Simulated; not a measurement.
# Quadrupolar parameters in Sc2Cu2Ge4O13

The cell is a Materials Project structure (computed, not necessarily an observed phase) whose atoms were relaxed with PBE, the cell held.

Space group P2_1/m (No. 11); a = 4.9814, b = 8.8722, c = 12.4396 Å, β = 96.06°.

| site | Wyckoff | site symmetry | x | y | z |
| --- | --- | --- | --- | --- | --- |
| Sc | 4f | 1 | 0.9540 | 0.0621 | 0.6269 |
| Cu | 4f | 1 | 0.9529 | 0.9979 | 0.8769 |
| Ge9 | 2e | m | 0.6021 | 0.7500 | 0.5150 |
| Ge11 | 2e | m | 0.3888 | 0.7500 | 0.9930 |
| Ge13 | 2e | m | 0.3229 | 0.7500 | 0.7511 |
| Ge15 | 2e | m | 0.4902 | 0.7500 | 0.2334 |
| O17 | 4f | 1 | 0.8042 | 0.4171 | 0.0043 |
| O21 | 2e | m | 0.2896 | 0.7500 | 0.4329 |
| O23 | 4f | 1 | 0.8772 | 0.4157 | 0.2528 |
| O27 | 4f | 1 | 0.2065 | 0.4172 | 0.4945 |
| O31 | 2e | m | 0.5517 | 0.7500 | 0.8727 |
| O33 | 2e | m | 0.2113 | 0.2500 | 0.6760 |
| O35 | 2e | m | 0.4522 | 0.2500 | 0.3466 |
| O37 | 2e | m | 0.3662 | 0.2500 | 0.8932 |
| O39 | 4f | 1 | 0.7148 | 0.0872 | 0.7581 |

One atom of each set is listed.

Computed with an electronic-structure code: DFT, LDA, plane waves and PAW, scalar-relativistic, collinear spin, 420 eV cutoff, Γ-centred 5×3×2 k-points, Fermi–Dirac smearing 0.02 eV. Start moments as typed (μB): 1 on each Cu, none on the rest.

Conventions: |V_zz| ≥ |V_yy| ≥ |V_xx|, η = (V_xx − V_yy)/V_zz, C_Q = eQV_zz/h.

⁴⁵Sc: I = 7/2, Q = -220.0 mb; ⁶⁵Cu: I = 3/2, Q = -204.0 mb; 73Ge: I = 9/2, Q = -196.0 mb; ¹⁷O: I = 5/2, Q = -25.58 mb. Quadrupole moments are those of Pyykkö's year-2017 table.

```
site  atoms                                           first shell  V_zz (10²¹ V/m²)     η  C_Q (MHz)
  Sc      4                                    6 O at 2.08–2.18 Å             -2.73  0.95       14.5
  Cu      4           4 O at 1.95–2.03 Å; also 2 O at 2.97–3.03 Å            -10.72  0.14       52.9
 Ge9      2                     4 O at 1.77 Å; also 1 O at 2.64 Å              5.34  0.01      -25.3
Ge11      2                                    4 O at 1.77–1.78 Å              2.55  0.61      -12.1
Ge13      2                                    4 O at 1.74–1.80 Å              2.53  0.76      -12.0
Ge15      2                4 O at 1.77–1.80 Å; also 1 O at 2.77 Å              4.37  0.56      -20.7
 O17      4                   1 Ge at 1.77 Å, 2 Cu at 1.95–1.97 Å            -10.33  0.67       6.39
 O21      2   1 Ge at 1.77 Å, 2 Sc at 2.15 Å; also 1 Ge at 2.77 Å              9.50  0.30      -5.88
 O23      4        1 Ge at 1.77 Å, 1 Cu at 2.03 Å, 1 Sc at 2.09 Å              9.41  0.85      -5.82
 O27      4                   1 Ge at 1.77 Å, 2 Sc at 2.08–2.18 Å              8.85  0.05      -5.48
 O31      2  2 Ge at 1.78–1.80 Å, angle 114°; also 2 Cu at 2.97 Å            -10.78  0.77       6.67
 O33      2   1 Ge at 1.77 Å, 2 Sc at 2.15 Å; also 1 Ge at 2.64 Å              9.44  0.36      -5.84
 O35      2                       2 Ge at 1.74–1.77 Å, angle 149°             13.40  0.30      -8.29
 O37      2  2 Ge at 1.77–1.80 Å, angle 113°; also 2 Cu at 3.03 Å            -10.48  0.80       6.48
 O39      4        1 Ge at 1.78 Å, 1 Cu at 1.96 Å, 1 Sc at 2.13 Å              9.20  0.75      -5.69
```

At O21, O27 and O33 V_zz points along its shortest bond, to Ge (within 4°) in each case. At O17 V_zz stands upright on the plane through its three neighbours (within 4°). At O35 V_zz runs parallel to the line that joins its two neighbours (within 3°).

At this cell the LDA pressure is -9 GPa, so with LDA the cell would shrink if it were relaxed. The largest force is 0.6 eV/Å, so the atoms aren't at the calculated equilibrium and relaxing them would move these values. With a gap of 0.2 eV on this mesh, the gradients can still move by some per cent as the k-mesh gets denser. All moments are parallel here, as the start or the cell imposes; many such compounds order antiparallel, where fields and spin densities carried over to other atoms largely cancel. The magnetic order is the one that the run reached from its start moments, not necessarily the measured one. Where η is near 1 the sign of V_zz means little.

Cost: a run of the calculation behind this (42 atoms in its input) took 2 min (wall time) on 4 threads of Intel Xeon Platinum 8488C (Sapphire Rapids), with a peak memory of 4.1 GiB. Command: `dft run input.yaml --threads 4 --pin off --max-ram 10240MiB --backend cpu --events-out ev --progress --plain --runs-dir out`. The host was shared with other jobs. The program was a development build.
